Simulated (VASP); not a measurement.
# CdSe: relaxed cell and band gap, by functional

CdSe, F-43m (no. 216), 2 atoms in the cell.

| Functional | Volume (Å³/atom) | Change from the starting volume (fraction) | Gap, path and mesh (eV) | Time (s) |
|---|---|---|---|---|
| revPBE | 30.80 | 0.064 | 0.55 | 75 |
| AM05 | 28.59 | -0.012 | 0.55 | 87 |
| PW91 | 29.82 | 0.030 | 0.47 | 90 |
| BLYP | 31.72 | 0.096 | 0.29 | 171 |
| optPBE exchange with PBE correlation | 29.54 | 0.021 | 0.55 | 86 |
| optB88 exchange with PBE correlation | 28.88 | -0.002 | 0.49 | 78 |
| optB86b exchange with PBE correlation | 28.38 | -0.020 | 0.56 | 87 |
| PW86R exchange with PBE correlation | 31.21 | 0.078 | 0.22 | 86 |
| CX exchange with PBE correlation | 27.95 | -0.034 | 0.59 | 86 |

Limits: Spin-orbit coupling is left out, and with elements this heavy it changes the gap.

## Input of the first row

INCAR.step1:
```
ALGO = Normal
EDIFF = 1E-7
EDIFFG = -0.005
ENCUT = 600
GGA = RE
GGA_COMPAT = F
IBRION = 2
ISIF = 3
ISMEAR = 0
LASPH = T
LCHARG = F
LREAL = F
LWAVE = F
NELM = 150
NSW = 60
PREC = Accurate
SIGMA = 0.02
```

INCAR.step2, as INCAR.step1 but for:
```
- NSW = 60
+ NSW = 40
```

INCAR.step3, as INCAR.step2 but for:
```
- EDIFFG = -0.005
- IBRION = 2
- ISIF = 3
- NSW = 40
+ ISIF = 2
+ NBANDS = 16
```

KPOINTS:
```
k-points
0
Gamma
  6 6 6
```

KPOINTS_OPT:
```
path GXWKGLUWLK,UX
8
line-mode
reciprocal
 0.0000000000  0.0000000000  0.0000000000  G
 0.5000000000  0.0000000000  0.5000000000  X

 0.5000000000  0.0000000000  0.5000000000  X
 0.5000000000  0.2500000000  0.7500000000  W

 0.5000000000  0.2500000000  0.7500000000  W
 0.3750000000  0.3750000000  0.7500000000  K

 0.3750000000  0.3750000000  0.7500000000  K
 0.0000000000  0.0000000000  0.0000000000  G

 0.0000000000  0.0000000000  0.0000000000  G
 0.5000000000  0.5000000000  0.5000000000  L

 0.5000000000  0.5000000000  0.5000000000  L
 0.6250000000  0.2500000000  0.6250000000  U

 0.6250000000  0.2500000000  0.6250000000  U
 0.5000000000  0.2500000000  0.7500000000  W

 0.5000000000  0.2500000000  0.7500000000  W
 0.5000000000  0.5000000000  0.5000000000  L

 0.5000000000  0.5000000000  0.5000000000  L
 0.3750000000  0.3750000000  0.7500000000  K

 0.6250000000  0.2500000000  0.6250000000  U
 0.5000000000  0.0000000000  0.5000000000  X
```

POSCAR.step1:
```
CdSe
1.0
    0.0000000000      3.0702711986      3.0702711986
    3.0702711986      0.0000000000      3.0702711986
    3.0702711986      3.0702711986      0.0000000000
Cd Se
1 1
Direct
    0.0000000000      0.0000000000      0.0000000000
    0.2500000000      0.2500000000      0.2500000000
```

Commands (each step's output is kept before the next begins):
```
cat potpaw_PBE.64/Cd/POTCAR potpaw_PBE.64/Se/POTCAR > POTCAR
cp INCAR.step1 INCAR
cp POSCAR.step1 POSCAR
mpirun -np 1 vasp_std > vasp.out
cp CONTCAR POSCAR
rm WAVECAR CHG
cp INCAR.step2 INCAR
mpirun -np 1 vasp_std > vasp.out
cp CONTCAR POSCAR
rm WAVECAR CHG
cp INCAR.step3 INCAR
mpirun -np 1 vasp_std > vasp.out
```

Changes of the last row against the first:
```
(all steps)
- GGA = RE
+ GGA = CX
```

VASP 6.6.1 took 75 s on 1 core (AMD EPYC 9R45 (Zen 5)), a shared host.
